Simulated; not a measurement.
Theory: DFT PBE, scalar-relativistic, plane waves, PAW. Each cell gets a short relaxation within its symmetry: 420 eV, a coarse mesh through Γ, smearing of 0.15 eV, at most 16 steps to 0.08 eV/Å and 0.8 GPa. No spin polarisation. Energies are free energies per atom, good to some tens of meV/atom, end volumes are rough, and groups of ends are read at 0.1 Å.

Two unrelaxed guesses for Li2O:

A.

```
CELL_PARAMETERS angstrom
2.51082 -1.25504 0.00000
2.51082 1.25504 0.00000
-1.73758 0.00000 4.93279
ATOMIC_POSITIONS crystal
Li 0.02341 0.02341 0.89305
Li 0.66250 0.66250 0.58625
O 0.29666 0.29666 0.37866
```

B.

```
CELL_PARAMETERS angstrom
2.69757 0.00000 0.00000
-1.34878 2.33616 0.00000
0.00000 0.00000 4.05364
ATOMIC_POSITIONS crystal
Li 0.66667 0.33333 0.24671
Li 0.33333 0.66667 0.75329
O 0.00000 0.00000 0.50000
```

Question: Does the order of the two change on relaxation?

Answer: As given, B is lower by 1.08 eV/atom. Relaxed, A is lower by 0.17 eV/atom, so the order turns round. A goes from Cm at 10.4 Å³/atom to Fm-3m at 8.2 Å³/atom and gains 1.72 eV/atom. B goes from P-3m1 at 8.5 Å³/atom to P-3m1 at 11.2 Å³/atom and gains 0.46 eV/atom. The closest pair in A goes from Li–O at 1.80 Å to Li–O at 2.00 Å. The closest pair in B goes from Li–O at 1.87 Å to Li–O at 1.92 Å. At the end: counting O atoms around Li (those within 1.25 times the shortest such distance or 1.15 times the sum of covalent radii), A has Li 4 and B has Li 3.

Of two of the runs behind this (PBE cell relaxation; inputs of 3 atoms), the shorter needed 5.4 s of wall time and the longer 21 s, on one thread of Arm Neoverse V2. Launch command: `dft run input.yaml --threads 1 --pin off --max-ram 2560MiB --backend cpu --events-out ev --progress --plain --runs-dir out`. The hosts were shared with other jobs. The program was a development build.
